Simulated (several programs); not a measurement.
# ZrS2 (1T monolayer) from semi-empirical methods to plane-wave DFT

A free-standing 1T monolayer of ZrS2, relaxed with r2SCAN in the unnamed code, was computed with several methods. In-plane lattice: a = 3.693 Å, b = 3.693 Å, γ = 120.0°; thickness between the outer nuclei 2.87 Å. Zr has 6 S at 2.57 Å; S has 3 Zr at 2.57 Å. The calculation is spin-unpolarised, and the structure need not be a phase that has been made.

```cif
data_structure
_symmetry_space_group_name_H-M 'P 1'
_symmetry_Int_Tables_number 1
_cell_length_a 3.6927
_cell_length_b 3.6927
_cell_length_c 30.4369
_cell_angle_alpha 90.000
_cell_angle_beta 90.000
_cell_angle_gamma 120.000
_cell_volume 359.44
loop_
_atom_site_label
_atom_site_type_symbol
_atom_site_fract_x
_atom_site_fract_y
_atom_site_fract_z
_atom_site_occupancy
Zr1 Zr 0.00000 0.00000 0.29569 1
S1 S 0.33333 0.66667 0.34284 1
S2 S 0.66667 0.33333 0.24854 1
```
Periodic in the plane only; c spans the vacuum.

Gaps and times are for a single point on this cell. Times are rough, from shared hosts (AMD EPYC 7R13 Processor; Arm Neoverse N1; NVIDIA H100 80GB HBM3), and each method has its own mesh and cell size. PM6 (MOPAC), PM7 (MOPAC), GFN1-xTB (tblite), GFN2-xTB (tblite) treat a cluster of cells at its zone centre, which samples few k points: where these miss a band edge, the gap comes out too large for that reason alone. Gaps from k meshes are read at a limited set of points (mesh, symmetry points, PBE's band edges), so each method's own least gap may be somewhat smaller. xTB and the PM methods were fitted mostly to molecules, and can miss a solid's gap by electronvolts. Minimal bases can be far off for gaps. Times of the plane-wave ladder aren't listed, since it ran on unlike processors and cards. GLLB-SC's gap includes the derivative discontinuity. d marks a direct gap, i an indirect one (no mark: not told apart).

```
                              method              kind  gap (eV)  atoms computed  processor time
                   GFN1-xTB (tblite)     tight binding      1.03         cluster               –
                   GFN2-xTB (tblite)     tight binding      0.88         cluster               –
light PBE (260 eV and a coarse mesh)  light plane-wave    1.24 i               3           4.5 s
                             PBE+SOC         semilocal    1.21 i               3               –
                                 LDA         semilocal    1.13 i               3               –
                                 PBE         semilocal    1.25 i               3               –
                         PM7 (MOPAC)    semi-empirical      6.27         cluster               –
              PBE/single zeta (GPAW)       small basis    1.36 i               3               –
                                PBE0            hybrid    2.76 i               3               –
                               HSE06            hybrid    2.08 i               3               –
                           HSE06+SOC            hybrid    2.03 i               3               –
                         PM6 (MOPAC)    semi-empirical      3.21         cluster               –
                              r2SCAN         semilocal    1.59 i               3               –
                             r2SCANh            hybrid    2.14 i               3               –
                             r2SCAN0            hybrid    3.00 i               3               –
                      GLLB-SC (GPAW)   model potential      2.51               3               –
```

Against HSE06 (2.08 eV) and with closed or daggered gaps left aside, the nearest gap at the points sampled is that of HSE06+SOC (-0.05 eV) and the farthest that of PM7 (MOPAC) (+4.19 eV). HSE06 is only a yardstick of convenience, and nearness to it can be luck.

Only the rows marked +SOC include spin-orbit coupling.
